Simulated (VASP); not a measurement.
Input of a VASP 6.6.1 run:

File INCAR:

```
SYSTEM = Ni
AGGAC    = 1.0          
AGGAX    = 1.0          
ALDAC    = 0.0          
ALDAX    = 1.0          
ALGO     = Fast           ! electronic algorithm
EDIFF    = 1E-6           ! SCF threshold, eV
ENCUT    = 520            ! plane-wave cutoff, eV
GGA      = B5             ! functional
ISIF     = 2              ! what is computed and relaxed
ISMEAR   = -1             ! smearing method
LASPH    = .True.         ! aspherical terms in the spheres
LCHARG   = .False.        ! write CHGCAR
LREAL    = .False.        ! projectors in reciprocal space
LWAVE    = .False.        ! write WAVECAR
NBANDS   = 28             ! bands
NELM     = 80             ! most SCF steps
PREC     = Accurate       ! precision mode
SIGMA    = 0.1            ! smearing width, eV
```

Contents of KPOINTS:

```
k-points
0
Gamma
  16 16 5
  0 0 0
```

File POSCAR:

```
Ni
1.0
    2.4197345285      0.0000000000      0.0000000000
   -1.2098672642      2.0955515721      0.0000000000
    0.0000000000      0.0000000000      7.9346490352
Ni
4
Direct
    0.0000000000      1.0000000000      0.0000000000
    0.0000000000      1.0000000000      0.5000000000
    0.3333333333      0.6666666667      0.2500000000
    0.6666666667      0.3333333333      0.7500000000
```

Potentials or basis: VASP PAW PBE potentials, release 64 (Ni).

Command:

```console
$ cat potpaw_PBE.64/Ni/POTCAR > POTCAR
$ mpirun -np 1 vasp_std > vasp.out
```

(1) Estimate the pressure.

(2) Estimate the band gap on the k mesh.

## Answers

(1) 29.7 GPa.

(2) none (metal or under the smearing width).

Caveat: the pressure on the cell as given is tens of GPa; the PAW data sets were made with another functional, which shifts forces and pressure a little; the run has no spin polarisation.

Cost: the BLYP single point behind this (4 atoms in its input) needed 62 s (wall time) on one MPI rank of Intel Xeon 6975P-C (Granite Rapids). The host was shared, so the time is rough.
